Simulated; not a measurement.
Surface calculation: rocksalt HfN (100), 1 layer

The slab is cut from the rocksalt crystal, which needn't be the stable phase, as relaxed on PAW files (11.58 Å³/atom), with 16 Å of vacuum and a dipole correction:

```yaml
crystal:
  lattice:
    - [3.19992, 0.00000, 0.00000]
    - [0.00000, 3.19992, 0.00000]
    - [0.00000, 0.00000, 16.00000]
  atoms:
    - { symbol: Hf, position: [0.25000, 0.25000, 0.50000] }
    - { symbol: N, position: [0.75000, 0.75000, 0.50000] }
```

All numbers are r²SCAN results (scalar-relativistic) from the program, with a Γ-centred 9×9×1 k mesh, Fermi–Dirac smearing of 0.02 eV, no spin polarisation. Methods: LAPW: all electrons, basis error target 1 meV/atom; PAW: frozen-core files, cutoff 500 eV.

The bulk energy comes from a cell in the slab's orientation on a 9×9×7 mesh. The surface energy is (E(slab) − N·E(bulk))/2A at zero smearing, the mean of both faces; thin slabs carry quantum-size effects.

Spin–orbit coupling is left out, which matters for the heavy atoms. The PAW files were made under PBE.

Question: As cut, the LAPW slab lies 2.500 eV above 2 atoms of bulk. What surface energy is that?

Answer: Over two faces of 10.24 Å² it is 122.1 meV/Å², and times 16.02 J/m² per eV/Å² that gives γ = 1.956 J/m².

| method | γ as cut (J/m²) | Φ as cut (eV) |
| --- | --- | --- |
| LAPW | 1.956 | ? |

Question: Give the missing entry: row "LAPW", column "Φ as cut (eV)".

Answer: 4.04.

Question: What changes if relativity is switched off, at the same positions?

Answer: LAPW then gives: no gap, work function 3.75 eV.

Question: What changes if the images along the normal are cut off in place of the dipole correction?

Answer: LAPW then gives: no gap, work function 4.04 eV; PAW: no gap, work function 4.04 eV.

Time and hardware: 7 timed runs behind this (inputs of 2 to 4 atoms) took 10 to 56 s of wall time each (median 39 s), on one thread of Intel Xeon Platinum 8375C (Ice Lake). Launch command: `dft run input.yaml --threads 1 --pin off --max-ram 3584MiB --backend cpu --events-out ev --progress --plain --runs-dir out`. The hosts were shared with other jobs. The program was a development build.
